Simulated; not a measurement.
Method: DFT PBE, scalar-relativistic, plane waves, PAW. Settings: cutoff 420 eV, Γ-centred meshes spaced at most about 0.3 Å⁻¹, and about 0.25 Å⁻¹ or finer for metals (2π included), Gaussian smearing. No spin polarisation.

Each guess is relaxed in cell and atoms at zero pressure, on a coarse mesh first where it starts far from rest and then on a converged one. The steps can't lower the symmetry of the start, but it can rise. Energies are static (0 K, no zero-point motion).

Two unrelaxed guesses for Y₂Be₂N:

A.

```xyz
5
Lattice="4.5138 0.0000 0.0000 -2.2569 3.9091 0.0000 0.0000 0.0000 4.9691" Properties=species:S:1:pos:R:3 pbc="T T T"
Y     0.0000    2.6061    0.0000
Y     2.2569    1.3030    0.0000
Be    0.0000    0.0000    3.6495
Be    0.0000    0.0000    1.3195
N     0.0000    0.0000    0.0000
```

B.

```xyz
5
Lattice="3.5733 0.0000 0.0000 -1.7866 3.0945 0.0000 0.0000 0.0000 7.7893" Properties=species:S:1:pos:R:3 pbc="T T T"
Y     0.0000    0.0000    5.7044
Y     0.0000    0.0000    2.0849
Be    0.0000    2.0630    1.9818
Be    1.7867    1.0315    5.8076
N     0.0000    0.0000    3.8947
```

Task: Do they relax into the same structure? If not, which is lower?

Result: No. B ends lower, by 0.53 eV/atom. A: P6/mmm at 17.5 Å³/atom → P6/mmm at 19.4 Å³/atom; B: P-3m1 at 17.2 Å³/atom → P-3m1 at 17.1 Å³/atom. Counting Be or Y atoms around N (for each partner element, those within 1.25 times its shortest distance or 1.15 times the sum of covalent radii, where it is the nearest in units of that sum or under 1.3; a plus sign parts groups by distance over the sum of covalent radii), the end of A and the end of B both have N 2+6. End of A. Conventional cell: a = 4.780 Å, c = 4.891 Å. Y is surrounded by 3 N at 2.76 Å, 3 Y at 2.76 Å and 6 Be at 3.14 Å; Be is surrounded by 1 N at 1.50 Å, 1 Be at 1.88 Å, 1 Be at 3.01 Å and 6 Y at 3.14 Å; N has 2 Be at 1.50 Å and 6 Y at 2.76 Å. End of B. Conventional cell: a = 3.510 Å, c = 7.996 Å. Around Y lie 1 N at 2.26 Å, 3 Be at 2.85 Å, 3 Be at 3.24 Å and 7 Y at 3.47–3.51 Å; Be is surrounded by 3 N at 2.04 Å, 3 Be at 2.09 Å and 3 Y at 2.85 Å; N has 6 Be at 2.04 Å and 2 Y at 2.26 Å.

Ends held by symmetry can be saddle points. Neither end is the lowest form computed: that has space group I4/mmm (No. 139) and lies 0.60 eV/atom below the better end. A magnetic state wasn't ruled out in cells without spin, among them P-3m1, P6/mmm. Some types were kept out of the candidates beforehand, so the set may lack a known form.
